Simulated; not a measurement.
**CrSi₈Mo₃: rattling a relaxed structure**

The cell was found from a structure generator's guess, not taken from experiment.

Method: DFT PBE, scalar-relativistic, plane waves, PAW. Plane waves to 420 eV, a k mesh through Γ of 10×10×4 on the computed 12-atom cell and Gaussian smearing (0.10 eV); no spin polarisation.

The cell below (12 atoms, space group Cmmm (No. 65)) is relaxed within its symmetry.

```
Cr Si Mo
1.0
     2.25613   -3.90186    0.00000
     2.25613    3.90186    0.00000
     0.00000    0.00000    9.00914
Cr Si Mo
1 8 3
Direct
  0.00000 0.00000 0.50000
  0.66592 0.33408 0.00000
  0.16337 0.83663 0.25492
  0.66511 0.33489 0.50000
  0.16337 0.83663 0.74508
  0.33408 0.66592 0.00000
  0.83663 0.16337 0.25492
  0.33489 0.66511 0.50000
  0.83663 0.16337 0.74508
  0.00000 0.00000 0.00000
  0.50000 0.50000 0.25217
  0.50000 0.50000 0.74783
```

For the test it was strained at random (σ = 1.5 % a component), the atoms were moved at random (σ = 0.10 Å), and all was relaxed again on a coarse 6×6×4 mesh (in the run’s order of axes) with 0.20 eV smearing, with no symmetry imposed.

Trial moments died out on the coarse mesh, so the last step has no spin; another magnetic start might hold.

Question: Is the structure stable against such a distortion?

Answer: It returns, within 1 meV/atom of the unmoved cell on that mesh and with the same symmetry when read at 0.1 Å. So it is stable against the distortions that fit this cell and that this random move excites. Modes that don't fit the cell aren't tested.

Wall-clock times with 12 atoms in the input, where recorded: PBE single point (2 runs), 11 to 25 s each; PBE cell relaxation (2 runs), 1.8 to 3 min each. They ran on 4 threads of Intel Xeon at 2.5 GHz (Skylake/Cascade Lake). The times give a sense of scale, and aren't a controlled comparison. The hosts were shared, so the times are rough. The program was a development build.
